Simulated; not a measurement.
**PaSb (rocksalt): equation of state**

Aim: the bulk modulus of PaSb (rocksalt) from energies at several volumes around the relaxed one. The start comes from a prototype table, not from a measured structure.

Method: DFT PBEsol, scalar-relativistic, plane waves, PAW.

1 further run of the same task is left out (set aside as unsound or not needed).

## (1) The system as given

Symmetry: Fm-3m, No. 225, cubic system. The conventional cell has a = 6.090 Å, b = 6.090 Å, c = 6.090 Å, α = 90.00°, β = 90.00°, γ = 90.00°. Pa (site symmetry m-3m) is surrounded by 6 Sb at 3.05 Å. Around Sb (site symmetry m-3m) lie 6 Pa at 3.05 Å.

Coordinates:

```cif
data_structure
_symmetry_space_group_name_H-M 'Fm-3m'
_symmetry_Int_Tables_number 225
_cell_length_a 6.0902
_cell_length_b 6.0902
_cell_length_c 6.0902
_cell_angle_alpha 90.000
_cell_angle_beta 90.000
_cell_angle_gamma 90.000
_cell_volume 225.89
loop_
_atom_site_label
_atom_site_type_symbol
_atom_site_symmetry_multiplicity
_atom_site_Wyckoff_symbol
_atom_site_fract_x
_atom_site_fract_y
_atom_site_fract_z
_atom_site_occupancy
Pa1 Pa 4 b 0.50000 0.00000 0.00000 1
Sb1 Sb 4 a 0.00000 0.00000 0.00000 1
```

An earlier run at PBEsol left this cell at 28.237 Å³/atom and -0.01 GPa (10×10×10 mesh).

Volume factors to run: 0.980, 1.020, 0.960, 1.040.

## (2) Volume × 0.980

input.yaml

```yaml
crystal:
  lattice:
    - [0.0, 3.0246849621, 3.0246849621]
    - [3.0246849621, 0.0, 3.0246849621]
    - [3.0246849621, 3.0246849621, 0.0]
  atoms:
    - { symbol: Pa, position: [0.5, 0.5, 0.5], spin: 0.05 }
    - { symbol: Sb, position: [0.0, 0.0, 0.0] }
basis:
  ecutwfc: 420
  ecutrho_ratio: 4
kpoints:
  mp_grid: { grid: [10, 10, 10] }
hamiltonian:
  xc: pbesol
scf:
  occupations: { method: gaussian, width: 0.05 }
output:
  forces: true
  stress: true
  eigenvalues: true
  populations: true
magnetization:
  spin_polarized: true
```

Started as:

```console
$ dft run input.yaml --threads 4 --pin off --max-ram 4096MiB --backend cpu --events-out ev --progress --plain --runs-dir out
```

Log (excerpt; [...] marks lines left out):

```text
Warning: where an SCF of this run starts from atoms to list the orders of its open shells, Pa (site 0, from 0) starts with 1.24 μB on its 5f shell, in the place of the 0.05 μB that the deck gives it: an open f shell starts with all that it can hold by Hund's first rule. To start from [...]
Warning: RAYON_NUM_THREADS=4 ignored (pool sized by the plan → 4); use --threads N
Pa: projections on atomic orbitals take those of the free atom [Xe 4f14 5d10] 5f2 6s2 6p6 6d1 7s2, of charge +0.00 (hamiltonian.pseudopotentials.projection_atoms); the dataset's partial waves leave at most 6.5e-5 of an orbital's norm unspanned inside its sphere
band count auto-derived: 24 (N_el = 28.0; filled up to band 14; 19 by the electrons, moments and atoms)
[...]
Pseudopotentials: kind: paw
Pseudopotential: Pa, paw, valence charge 13, recommended cutoff 420 eV (normal), Pa.paw
Pseudopotential: Sb, paw, valence charge 15, recommended cutoff 420 eV (normal), Sb.paw
Functional definition: PBEsol
[...]
Crystal: 2 atoms, lattice volume = 55.344 Å³
Basis set: ecut = 420 eV, 1067 PW (Γ), exchange–correlation on 60×60×60 points (8 copies of the dense FFT grid, shifted against one another)
Bands: 24, of which v1, the nominal top of the filled ones, is band 14 counted from 1 (13 counted from 0)
Symmetry: 48 space group operations
Space group: Fm-3m (ITA 225), of the structure as read, at distance tolerance 3.8e-5 Å
Magnetic group: BNS 225.116 (UNI 1618), of the structure as read, at distance tolerance 3.8e-5 Å
k-points: 47 of 1000
[...]
Starting moments: Σ|m| = 0.05 μB on 1 of 2 sites
[...]
SCF iter   1: F=—  HF=-19876.016099 eV  |F-HF|=—  |Δ(HF+E_count)|=         —  Δρ=4.60e-2 (↑4.60e-2 ↓2.65e-2)  dr2=6.03e-1  dr2_m=6.17e-1  M=0.255 μB ∫|m|=0.279 μB  β_m=0.30  ethr=2.15e-3  ⟨swp⟩=1.0  Hψ=14326  notcnv=0
[...]
spin=Collinear: Kerker preconditioning applied to the charge; magnetization (m = ρ↑ − ρ↓) channel mixes plain (no charge-response kernel on spin).
[...]
SCF iter  11: F=-19875.765167 eV  HF=-19875.765167 eV  |F-HF|=2.07e-9  |Δ(HF+E_count)|=  6.11e-10  Δρ=9.24e-7 (↑9.08e-7 ↓9.24e-7)  dr2=2.56e-9  dr2_m=2.90e-12  M=-0.000 μB ∫|m|=0.000 μB  ethr=4.29e-11  ⟨swp⟩=1.8  Hψ=5911  notcnv=0
[...]
WARN: the starting moments were not kept: the SCF closed with an absolute magnetisation of 6.5e-6 μB, where they sum to 0.05 μB in size (1 site). That is at most 0.1 of that sum. Measured as dr2_m measures the in/out step, that magnetisation stands 9.1e-12 eV from none, at or under the [...]
SCF converged after 11 iterations
Magnetization: -0.0000 μB (14.0000 up, 14.0000 down)
Absolute magnetization: 0.0000 μB (∫|ρ↑−ρ↓|, with the PAW one-centre terms)
Spin contamination: 0.0000 ħ² per cell (⟨S²⟩ above its minimum at these occupations)
Per-site moments (μB) at R_I (Å): [(-4.227524882148424e-6, 1.2476825468662498), (2.586527788270686e-7, 1.2476825468662498)]
Free energy (F): -19875.765167 eV
[...]
E sigma→0 (E₀):  -19875.763296 eV
Entropy (-TS):   -0.003742 eV (-1.871 meV/atom)
Fermi energy:    14.589987 eV
[...]
--- Forces (eV/Å), atoms counted from 1 ---
  atom   1  Pa     0.00000000    -0.00000000     0.00000000
  atom   2  Sb    -0.00000000     0.00000000    -0.00000000
[...]
--- Stress (GPa, compression-positive) ---
        2.090506       0.000000      -0.000000
       -0.000000       2.090506       0.000000
       -0.000000      -0.000000       2.090506
  P = ⅓ Tr σ = 2.0905 GPa (20.905 kbar)
--- Band table (eV; the first three rows and the last of 94) ---
[... band rows left out ...]
[...]
--- Löwdin populations: 2 sites ---
  site symbol       q [e]    m [muB]
     0     Pa     13.4162    -0.0000
     1     Sb     14.5326     0.0000
  spilling = 0.001828 (of n_electrons = 28.000000)
```

It took 2.9 s on 4 threads of Arm Neoverse V2, shared host; peak memory 0.48 GiB.

Read off: volume 27.672 Å³/atom, pressure 2.09 GPa, metallic, no moment left.

## (3) At 1.020 of the relaxed volume

Edit input.yaml of step 2 so:

```diff
@@ -2,5 +2,5 @@
   lattice:
-    - [0.0, 3.0246849621, 3.0246849621]
-    - [3.0246849621, 0.0, 3.0246849621]
-    - [3.0246849621, 3.0246849621, 0.0]
+    - [0.0, 3.0652896054, 3.0652896054]
+    - [3.0652896054, 0.0, 3.0652896054]
+    - [3.0652896054, 3.0652896054, 0.0]
   atoms:
```

Started as:

```console
$ dft run input.yaml --threads 4 --pin off --max-ram 4096MiB --backend cpu --events-out ev --progress --plain --runs-dir out
```

Log (excerpt; [...] marks lines left out):

```text
Warning: where an SCF of this run starts from atoms to list the orders of its open shells, Pa (site 0, from 0) starts with 1.24 μB on its 5f shell, in the place of the 0.05 μB that the deck gives it: an open f shell starts with all that it can hold by Hund's first rule. To start from [...]
Warning: RAYON_NUM_THREADS=4 ignored (pool sized by the plan → 4); use --threads N
Pa: projections on atomic orbitals take those of the free atom [Xe 4f14 5d10] 5f2 6s2 6p6 6d1 7s2, of charge +0.00 (hamiltonian.pseudopotentials.projection_atoms); the dataset's partial waves leave at most 6.5e-5 of an orbital's norm unspanned inside its sphere
band count auto-derived: 24 (N_el = 28.0; filled up to band 14; 19 by the electrons, moments and atoms)
[...]
[... 4 set-up lines as earlier in the session ...]
[...]
Crystal: 2 atoms, lattice volume = 57.603 Å³
Basis set: ecut = 420 eV, 1139 PW (Γ), exchange–correlation on 60×60×60 points (8 copies of the dense FFT grid, shifted against one another)
[...]
WARN: the starting moments were not kept: the SCF closed with an absolute magnetisation of 2.8e-6 μB, where they sum to 0.05 μB in size (1 site). That is at most 0.1 of that sum. Measured as dr2_m measures the in/out step, that magnetisation stands 3.1e-12 eV from none, at or under the [...]
SCF converged after 11 iterations
Magnetization: 0.0000 μB (14.0000 up, 14.0000 down)
Absolute magnetization: 0.0000 μB (∫|ρ↑−ρ↓|, with the PAW one-centre terms)
Spin contamination: 0.0000 ħ² per cell (⟨S²⟩ above its minimum at these occupations)
Per-site moments (μB) at R_I (Å): [(2.2416829791727467e-6, 1.2644319622275), (-1.9233363897383578e-7, 1.2644319622275)]
Free energy (F): -19875.765621 eV
[...]
E sigma→0 (E₀):  -19875.763719 eV
Entropy (-TS):   -0.003803 eV (-1.902 meV/atom)
Fermi energy:    13.927488 eV
[...]
--- Forces (eV/Å), atoms counted from 1 ---
  atom   1  Pa     0.00000000    -0.00000000    -0.00000000
  atom   2  Sb    -0.00000000     0.00000000    -0.00000000
[...]
--- Stress (GPa, compression-positive) ---
       -1.879174       0.000000       0.000000
       -0.000000      -1.879174      -0.000000
       -0.000000       0.000000      -1.879174
  P = ⅓ Tr σ = -1.8792 GPa (-18.792 kbar)
--- Band table (eV; the first three rows and the last of 94) ---
[... band rows left out ...]
[...]
--- Löwdin populations: 2 sites ---
  site symbol       q [e]    m [muB]
     0     Pa     13.3511     0.0000
     1     Sb     14.5985    -0.0000
  spilling = 0.001799 (of n_electrons = 28.000000)
```

Run time: 2.9 s. Hardware: 4 threads of Arm Neoverse V2, shared host; peak memory 0.49 GiB.

Result: volume 28.801 Å³/atom, pressure -1.88 GPa, a metal on this mesh, no moment left.

## (4) At 0.960 of the relaxed volume

Edit input.yaml of step 3 so:

```diff
@@ -2,5 +2,5 @@
   lattice:
-    - [0.0, 3.0652896054, 3.0652896054]
-    - [3.0652896054, 0.0, 3.0652896054]
-    - [3.0652896054, 3.0652896054, 0.0]
+    - [0.0, 3.0039672916, 3.0039672916]
+    - [3.0039672916, 0.0, 3.0039672916]
+    - [3.0039672916, 3.0039672916, 0.0]
   atoms:
```

Started as:

```console
$ dft run input.yaml --threads 4 --pin off --max-ram 4096MiB --backend cpu --events-out ev --progress --plain --runs-dir out
```

Log (excerpt; [...] marks lines left out):

```text
Warning: where an SCF of this run starts from atoms to list the orders of its open shells, Pa (site 0, from 0) starts with 1.24 μB on its 5f shell, in the place of the 0.05 μB that the deck gives it: an open f shell starts with all that it can hold by Hund's first rule. To start from [...]
Warning: RAYON_NUM_THREADS=4 ignored (pool sized by the plan → 4); use --threads N
Pa: projections on atomic orbitals take those of the free atom [Xe 4f14 5d10] 5f2 6s2 6p6 6d1 7s2, of charge +0.00 (hamiltonian.pseudopotentials.projection_atoms); the dataset's partial waves leave at most 6.5e-5 of an orbital's norm unspanned inside its sphere
band count auto-derived: 24 (N_el = 28.0; filled up to band 14; 19 by the electrons, moments and atoms)
[...]
[... 4 set-up lines as earlier in the session ...]
[...]
Crystal: 2 atoms, lattice volume = 54.215 Å³
Basis set: ecut = 420 eV, 1067 PW (Γ), exchange–correlation on 60×60×60 points (8 copies of the dense FFT grid, shifted against one another)
[...]
WARN: the starting moments were not kept: the SCF closed with an absolute magnetisation of 3.3e-6 μB, where they sum to 0.05 μB in size (1 site). That is at most 0.1 of that sum. Measured as dr2_m measures the in/out step, that magnetisation stands 2.5e-12 eV from none, at or under the [...]
SCF converged after 12 iterations
Magnetization: -0.0000 μB (14.0000 up, 14.0000 down)
Absolute magnetization: 0.0000 μB (∫|ρ↑−ρ↓|, with the PAW one-centre terms)
Spin contamination: 0.0000 ħ² per cell (⟨S²⟩ above its minimum at these occupations)
Per-site moments (μB) at R_I (Å): [(-2.203167873051322e-6, 1.239136507785), (1.7873099088265614e-7, 1.239136507785)]
Free energy (F): -19875.742317 eV
[...]
E sigma→0 (E₀):  -19875.740402 eV
Entropy (-TS):   -0.003829 eV (-1.915 meV/atom)
Fermi energy:    14.939301 eV
[...]
--- Forces (eV/Å), atoms counted from 1 ---
  atom   1  Pa     0.00000000     0.00000000    -0.00000000
  atom   2  Sb    -0.00000000    -0.00000000    -0.00000000
[...]
--- Stress (GPa, compression-positive) ---
        4.432507       0.000000       0.000000
       -0.000000       4.432507      -0.000000
       -0.000000       0.000000       4.432507
  P = ⅓ Tr σ = 4.4325 GPa (44.325 kbar)
--- Band table (eV; the first three rows and the last of 94) ---
[... band rows left out ...]
[...]
--- Löwdin populations: 2 sites ---
  site symbol       q [e]    m [muB]
     0     Pa     13.4504    -0.0000
     1     Sb     14.4979     0.0000
  spilling = 0.001845 (of n_electrons = 28.000000)
```

It took 3.5 s on 4 threads of Arm Neoverse V2, shared host; peak memory 0.48 GiB.

In short: volume 27.107 Å³/atom, pressure 4.43 GPa, a metal on this mesh, no moment left.

## (5) Volume × 1.040

Edit input.yaml of step 4 so:

```diff
@@ -2,5 +2,5 @@
   lattice:
-    - [0.0, 3.0039672916, 3.0039672916]
-    - [3.0039672916, 0.0, 3.0039672916]
-    - [3.0039672916, 3.0039672916, 0.0]
+    - [0.0, 3.0851946411, 3.0851946411]
+    - [3.0851946411, 0.0, 3.0851946411]
+    - [3.0851946411, 3.0851946411, 0.0]
   atoms:
@@ -22,2 +22,6 @@
   populations: true
+  write_density: true
+  write_potential: true
+  elf: true
+  volumetric_format: npy
 magnetization:
```

Started as:

```console
$ dft run input.yaml --threads 4 --pin off --max-ram 4096MiB --backend cpu --events-out ev --progress --plain --runs-dir out
```

Log (excerpt; [...] marks lines left out):

```text
Warning: where an SCF of this run starts from atoms to list the orders of its open shells, Pa (site 0, from 0) starts with 1.24 μB on its 5f shell, in the place of the 0.05 μB that the deck gives it: an open f shell starts with all that it can hold by Hund's first rule. To start from [...]
Warning: RAYON_NUM_THREADS=4 ignored (pool sized by the plan → 4); use --threads N
Pa: projections on atomic orbitals take those of the free atom [Xe 4f14 5d10] 5f2 6s2 6p6 6d1 7s2, of charge +0.00 (hamiltonian.pseudopotentials.projection_atoms); the dataset's partial waves leave at most 6.5e-5 of an orbital's norm unspanned inside its sphere
band count auto-derived: 24 (N_el = 28.0; filled up to band 14; 19 by the electrons, moments and atoms)
[...]
[... 4 set-up lines as earlier in the session ...]
[...]
Crystal: 2 atoms, lattice volume = 58.732 Å³
Basis set: ecut = 420 eV, 1139 PW (Γ), exchange–correlation on 60×60×60 points (8 copies of the dense FFT grid, shifted against one another)
[...]
WARN: the starting moments were not kept: the SCF closed with an absolute magnetisation of 1.6e-6 μB, where they sum to 0.05 μB in size (1 site). That is at most 0.1 of that sum. Measured as dr2_m measures the in/out step, that magnetisation stands 2.9e-13 eV from none, at or under the [...]
SCF converged after 11 iterations
Magnetization: -0.0000 μB (14.0000 up, 14.0000 down)
Absolute magnetization: 0.0000 μB (∫|ρ↑−ρ↓|, with the PAW one-centre terms)
Spin contamination: 0.0000 ħ² per cell (⟨S²⟩ above its minimum at these occupations)
Per-site moments (μB) at R_I (Å): [(-8.271849493351258e-7, 1.2726427894537502), (1.2516614348440418e-7, 1.2726427894537502)]
Free energy (F): -19875.746355 eV
[...]
E sigma→0 (E₀):  -19875.744403 eV
Entropy (-TS):   -0.003904 eV (-1.952 meV/atom)
Fermi energy:    13.613764 eV
[...]
--- Forces (eV/Å), atoms counted from 1 ---
  atom   1  Pa     0.00000000    -0.00000000     0.00000000
  atom   2  Sb    -0.00000000     0.00000000    -0.00000000
[...]
--- Stress (GPa, compression-positive) ---
       -3.553054       0.000000      -0.000000
        0.000000      -3.553054       0.000000
        0.000000      -0.000000      -3.553054
  P = ⅓ Tr σ = -3.5531 GPa (-35.531 kbar)
--- Band table (eV; the first three rows and the last of 94) ---
[... band rows left out ...]
[...]
--- Löwdin populations: 2 sites ---
  site symbol       q [e]    m [muB]
     0     Pa     13.3201    -0.0000
     1     Sb     14.6299     0.0000
  spilling = 0.001788 (of n_electrons = 28.000000)
```

It took 3.8 s on 4 threads of Arm Neoverse V2, shared host; peak memory 0.49 GiB.

Result: volume 29.366 Å³/atom, pressure -3.55 GPa, no gap, no moment left.

The maps below are laid out on this run's own conventional cell (a, b, c = 6.170, 6.170, 6.170 Å).

Density in a lattice plane of the grid's cell (edges 6.17 and 6.17 Å, at 0.000 of the third edge), which holds Pa and Sb.

Ten even steps from ' ' (0.09 e/Å³) to '@' (23.16 e/Å³):
```
++--..                                      ..--
..                                              
                                                
                                                
                                                
                                                
                                                
                        ..                      
                    ..--++--..                  
                    ::**@@**::                  
                    ..--++--..                  
                        ..                      
                                                
                                                
                                                
                                                
                                                
..                                              
++--..                                      ..--
@@**::                                      ::**
```
Columns run along the first of these edges and rows up along the second, over one cell in 24 and 20 even steps from the bottom left corner. Atoms in the plane (fractional): Pa at (0.00, 0.50), Pa at (0.50, 0.00), Sb at (0.00, 0.00), Sb at (0.50, 0.50).

ELF in the same plane.

Ten even steps from ' ' (0.00) to '@' (0.74):
```
    ..==****====##@@##--..--##@@##====****==..  
..::==++****--::++%%@@%%%%%%@@%%++::--****++==::
++++++####**--..::++##@@@@@@##==::..--**####++++
****####**==::....::--==++==--::....::==**####**
======----::::::----==========----::::::----====
++==--::....::==**####******####**==::....::--==
@@@@##++::..--**####++++++++++####**--..::==##@@
%%%%@@%%++::--****++==::..::==++****--::++%%@@%%
..--##@@##====****==..      ..==****====##@@##--
    ++@@%%====**++--..      ..--++**====%%@@++  
..--##@@##====****==..      ..==****====##@@##--
%%%%@@%%++::--****++==::..::==++****--::++%%@@%%
@@@@##==::..--**####++++++++++####**--..::++##@@
++==--::....::==**####******####**==::....::--==
======----::::::----==========----::::::----====
****####**==::....::--==++==--::....::==**####**
++++++####**--..::==##@@@@@@##++::..--**####++++
..::==++****--::++%%@@%%%%%%@@%%++::--****++==::
    ..==****====##@@##--..--##@@##====****==..  
    ..--++**====%%@@++      ++@@%%====**++--..  
```
Columns run along the first of these edges and rows up along the second, over one cell in 24 and 20 even steps from the bottom left corner. Atoms in the plane (fractional): Pa at (0.00, 0.50), Pa at (0.50, 0.00), Sb at (0.00, 0.00), Sb at (0.50, 0.50).

Both are smooth fields of the valence electrons: close to the nuclei they are not physical.

The highest ELF values outside the cores: 0.60 beside Sb, off the lines to its neighbours, 1.5 Å from Sb.

## (6) Energy and pressure against volume

Energies have the smearing extrapolated to zero and count from the lowest point.

```csv
volume (Å³/atom),energy (meV/atom),pressure (GPa),gap (eV)
27.107,15.06,4.43,metal
27.672,3.61,2.09,metal
28.237,0.00,-0.01,metal
28.801,3.40,-1.88,metal
29.366,13.06,-3.55,metal
```

volume (Å³/atom), energy (meV/atom) and a bar:
```
    27.11       15.1 ##############################
    27.67        3.6 #######
    28.24        0.0 
    28.80        3.4 #######
    29.37       13.1 ##########################
```

## (7) What came out

| quantity | value |
| --- | --- |
| V0 | 28.235 Å³/atom |
| B0 | 99 GPa |
| B0′ | 4.6 |
| scatter of the fit | 0.000 meV/atom |

In words: The fitted minimum lies at 28.23 Å³/atom, and the bulk modulus is 99 GPa. One per cent of compression takes about 0.99 GPa. These are values at 0 K without zero-point motion. Spin–orbit coupling is left out, though the cell holds Pa; in elements this heavy it can shift levels and gaps by tenths of an eV. A run loses the moments it was seeded with; other starts can end magnetic.
